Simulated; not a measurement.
An input:

```yaml
crystal:
  lattice:
    - [2.2595922788, 0.0, 0.0]
    - [0.0, 2.2595922788, 0.0]
    - [0.0, 0.0, 2.2595922788]
  atoms:
    - { symbol: Mn, position: [0.0, 0.0, 0.0] }
hamiltonian:
  xc: r2scan
  pseudopotentials:
    kind: paw
    paw:
      Mn: "pseudopotentials/Mn.paw"
basis:
  ecutwfc: 500
  fft_grid_basis: typed
kpoints:
  mp_grid: { grid: [16, 16, 16], shift: [0, 0, 0] }
magnetization:
  spin_polarized: false
scf:
  occupations: { method: fermi_dirac, width: 0.1 }
  lower_state_search: "off"
output:
  stress: true
```

and its output:

```
Engine: dft, x86_64-unknown-linux-gnu
Pseudopotentials: kind: paw
Pseudopotential: Mn, paw, valence charge 15, recommended cutoff 500 eV (meta_gga) 
Functional definition: r2SCAN
  parameter k0 = 0.174
  parameter k1 = 0.065
  parameter a1 = 4.9479
  exchange = r2scan_x(k0 = k0, k1 = k1, a1 = a1)
  correlation = r2scan_c
Crystal: 1 atoms, lattice volume = 11.537 Å³
Basis set: ecut = 500 eV, 257 PW (Γ), exchange–correlation on 72×72×72 points (64 copies of the dense FFT grid, shifted against one another)
Bands: 12, of which v1, the nominal top of the filled ones, is band 8 counted from 1 (7 counted from 0)
Symmetry: 48 space group operations
Space group: Pm-3m (ITA 221), of the structure as read, at distance tolerance 2.3e-5 Å
k-points: 165 of 4096
Non-local potential: Mn, projectors of the file, l = 0: 3, l = 1: 2, l = 2: 3, l = 3: 1
PAW form: soft (Blöchl's): semilocal exchange-correlation on the pseudo side does not see the compensation charge
PAW frozen core: Mn, regenerated for the run's functional (the file was generated under x = pbe(κ = 0.804, μ = 0.2195149727645171), c = pbe(β = 0.06672455060314922))
PAW one-centre angular grid: Mn, 590 points (default); XC on 160 Gauss nodes
Initial density: superposition of atomic densities (neutral atoms: chi_scale 0, normalization atom), corrected by the library's trained network
Initial wavefunctions: pseudopotential atomic-orbital guess
Functional: x = r2scan, c = r2scan; τ floored in thin density (d = 2e-4 eV/Å³)
SCF iter   1: F=-3902.558606 eV  HF=-3902.508099 eV  |F-HF|=5.05e-2  |Δ(HF+E_count)|=         —  Δρ=1.58e-2  dr2=1.05e-2  dr2_τ=6.01e-2  ethr=1.77e-3  ⟨swp⟩=4.3  Hψ=10247  notcnv=0
SCF iter   2: F=-3902.569200 eV  HF=-3902.569548 eV  |F-HF|=3.48e-4  |Δ(HF+E_count)|=   6.14e-2  Δρ=9.52e-3  dr2=3.72e-3  dr2_τ=1.23e-4  ethr=7.00e-5  ⟨swp⟩=2.1  Hψ=5334  notcnv=0  defer=1
SCF iter   3: F=-3902.570648 eV  HF=-3902.570067 eV  |F-HF|=5.81e-4  |Δ(HF+E_count)|=   5.19e-4  Δρ=4.81e-3  dr2=4.01e-4  dr2_τ=5.17e-5  ethr=2.48e-5  ⟨swp⟩=2.3  Hψ=3876  notcnv=0  defer=1
SCF iter   4: F=-3902.570734 eV  HF=-3902.570776 eV  |F-HF|=4.18e-5  |Δ(HF+E_count)|=   7.09e-4  Δρ=9.01e-4  dr2=5.85e-5  dr2_τ=1.81e-6  ethr=2.67e-6  ⟨swp⟩=2.2  Hψ=3354  notcnv=0  defer=1
SCF iter   5: F=-3902.570778 eV  HF=-3902.570777 eV  |F-HF|=3.12e-7  |Δ(HF+E_count)|=   1.87e-6  Δρ=1.35e-4  dr2=7.41e-7  dr2_τ=1.54e-8  ethr=3.90e-7  ⟨swp⟩=2.7  Hψ=3064  notcnv=0  defer=1
SCF iter   6: F=-3902.570778 eV  HF=-3902.570778 eV  |F-HF|=1.13e-7  |Δ(HF+E_count)|=   5.58e-7  Δρ=5.85e-5  dr2=2.27e-7  dr2_τ=3.16e-9  ethr=6.67e-10  ⟨swp⟩=4.8  Hψ=6612  notcnv=0
SCF iter   7: F=-3902.570778 eV  HF=-3902.570778 eV  |F-HF|=5.35e-10  |Δ(HF+E_count)|=   5.69e-9  Δρ=5.07e-6  dr2=1.66e-9  dr2_τ=8.23e-11  ethr=6.67e-10  ⟨swp⟩=4.0  Hψ=6449  notcnv=0
SCF 1 converged in 7 iterations: F = -3902.570778 eV  dr2 = 1.66e-9
SCF converged after 7 iterations
Free energy (F): -3902.570778 eV
Harris-Foulkes:  -3902.570778 eV  (|F-HF|=5.35e-10)
Internal energy: -3902.516327 eV  (E = F + TS)
E sigma→0 (E₀):  -3902.543552 eV
Entropy (-TS):   -0.054451 eV (-54.451 meV/atom)
Fermi energy:    18.999864 eV
--- Per-component energies (eV) ---
  E_band       = -198.125825
  E_kinetic    = 310.636118
  E_local      = -1715.456660  (includes V_loc(G=0)·N_el)
  E_nonlocal   = 241.012633
  E_hartree    = 715.587289
  E_xc         = -111.164587
  E_vxc        = -164.042457  (∫ρ·V_xc dr)
  E_paw        = -1308.716164  (= ΣΔE_a)
  E_vpaw       = -312.835364  (= ΣTr[D̂ρ^β])
  E_aug_tail   = -0.000004  (compensation charges beyond the density's cutoff)
  E_vtau       = 11.387461  (kinetic-family band-sum trace: ∫τ·v_τ [+ j·A + Jᵃ·Aᵃ] dr)
  E_ewald      = -2034.131909
  E_core_change = -0.283043  (= ΣΔE_core)
  E_smearing   = -0.054451  (= −TS)
  E_closure    = -0.000000  (closes the sum)
  Σ components = -3902.570778   (vs F -3902.570778, Δ=0.00e0)
--- Stress (GPa, compression-positive) ---
        0.022965       0.000000       0.000000
        0.000000       0.022965       0.000000
       -0.000000      -0.000000       0.022965
  P = ⅓ Tr σ = 0.0230 GPa (0.230 kbar)
```

Command:

```sh
dft run input.yaml --threads 1 --pin off --max-ram 3584MiB --backend cpu --events-out ev --progress --plain --runs-dir out
```

On 1 thread of Intel(R) Xeon(R) Platinum 8259CL CPU @ 2.50GHz (Skylake/Cascade Lake) (shared host) this took about 5.9 s of wall time and 5.9 s of CPU time.
